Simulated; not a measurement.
**Charge transition levels of Ta started on a Si site next to a Si vacancy in β-Si3N4 (first site at 0.232, 0.406, 0.417 in fractions of the cell)**

Supercell of 41 atoms (a = 7.625 Å, b = 7.625 Å, c = 8.731 Å, α = 90.00°, β = 90.00°, γ = 120.00°), the single k point (¼, ¼, ¼) without its symmetry partners, the program with PAW and plane waves, without spin–orbit coupling. Each charge state was relaxed with PBEsol; other functionals are single points on PBEsol atoms; where several starts ran, each row takes the lowest. The valence top and gap of the host come from its small cell on a dense mesh, with the band extrema sought between the mesh points, lined up by the mean potential. Energies hold the monopole and alignment terms (assumed dielectric constant 8) and put the Fermi level at the host's valence top.

PBEsol (host gap 4.19 eV):

| charge | energy less that of q = +1 (eV) | moment (μB) | nearest atoms to the placed atom or the middle of the vacant sites (Å) |
| --- | --- | --- | --- |
| +1* | 0.000 | 4.0 | N 1.85, N 1.93, N 1.94, N 1.95 |
| 0* | -0.235 | 3.0 | N 1.84, N 1.94, N 1.94, N 1.94 |
| −1 | 0.230 | 2.0 | N 1.81, N 1.94, N 1.94, N 1.94 |
| −2 | 1.380 | 1.0 | N 1.80, N 1.93, N 1.93, N 1.94 |

**Question.** Where do the PBEsol transition levels lie? A level (q/q′) is [E(q′) − E(q)]/(q − q′).

**Answer.** Among the charges computed, from the valence top: (+1/0) at -0.23 eV (with a starred state), below the gap; (0/−1) at 0.47 eV (with a starred state); (−1/−2) at 1.15 eV.

HSE06 (host gap 5.76 eV):

```csv
charge,energy less that of q = 0 (eV),moment (μB),nearest atoms to the placed atom or the middle of the vacant sites (Å)
0,0.000,3.0,"N 1.85, N 1.94, N 1.94, N 1.95"
−2,3.145,1.0,"N 1.80, N 1.93, N 1.94, N 1.94"
```

**Question.** Where do the HSE06 transition levels lie? A level (q/q′) is [E(q′) − E(q)]/(q − q′).

**Answer.** Among the charges computed, from the valence top: (0/−2) at 1.57 eV, across charges that are missing here (it is a level only if those are never the lowest).

* the charge sits partly or wholly in a band of the host, so this cell can't place a level with this state, and a match or miss with it says little.

A level within a few tenths of an eV of an edge may be shallow, or near the edge only because that functional's gap is too small. A cell of this size at one k point can't place a shallow carrier.

Semilocal functionals tend to spread a hole or an electron that a hybrid traps, and a hybrid on PBEsol atoms lacks the distortion that traps it.

Each state relaxed from few starts and may have missed a lower structure; the structure can change with the charge, also beyond the atoms listed.

By PBEsol the host's top filled band at this k point lies 0.42 eV below the valence top and its lowest empty band 0.52 eV above the conduction edge. A charge in those bands shifts the levels by as much, and the point-charge term doesn't apply to it.

A level outside the gap means that one of its two charge states isn't stable for a Fermi level in the gap, in this cell.

The complex acts as a deep acceptor: the PBEsol (−1/−2) level at 1.15 eV and the HSE06 (0/−2) level at 1.57 eV both lie in the lower part of their gaps. Electron counting suggests why. Pentavalent Ta has an empty d shell and gives one electron more than the Si it replaces, too few to fill the nitrogen dangling orbitals around the neighbouring vacancy. The moment drops from 2.0 to 1.0 μB between −1 and −2 in PBEsol, and from 3.0 to 1.0 μB between neutral and −2 in HSE06. This fits added electrons pairing with parallel-spin holes in N p orbitals, whereas filling an empty Ta d shell would at first raise the moment. The nearly unchanged Ta–N distances also suggest that Ta keeps its oxidation state while the vacancy side takes up the charge. The remaining moment at −2 points to one more hole to fill, so without the next more negative charge state the calculation doesn't establish which charge prevails when the Fermi level is high in the gap.

Wall time of the runs, where recorded: PBEsol single point (5 runs), 1.8 to 6.9 s each on 7 to 8 threads, plus one NVIDIA GB300 GPU for 2 of the runs; PBEsol relaxation (4 runs, 41 atoms), 8.5 to 47 s each on 2 to 8 threads, plus one NVIDIA GB300 or H100 GPU for 3 of the runs; HSE06 single point (6 runs), 12 to 54 s each on 2 to 8 threads, plus one NVIDIA GB300 or H100 GPU for 3 of the runs. They ran on 2 to 8 threads of AMD EPYC 7R13 or Arm Neoverse V2 (where recorded), plus one NVIDIA GB300 or H100 GPU for 8 of the runs. Launch command of the longest: `dft run in.yaml --threads 2 --pin off --max-ram 30400MiB --runs-dir r --events-out ev --progress --plain --backend cuda --devices 0, --max-vram 18GiB`. This isn't a like-for-like benchmark. Some machines were shared with other jobs. The program was a development build.
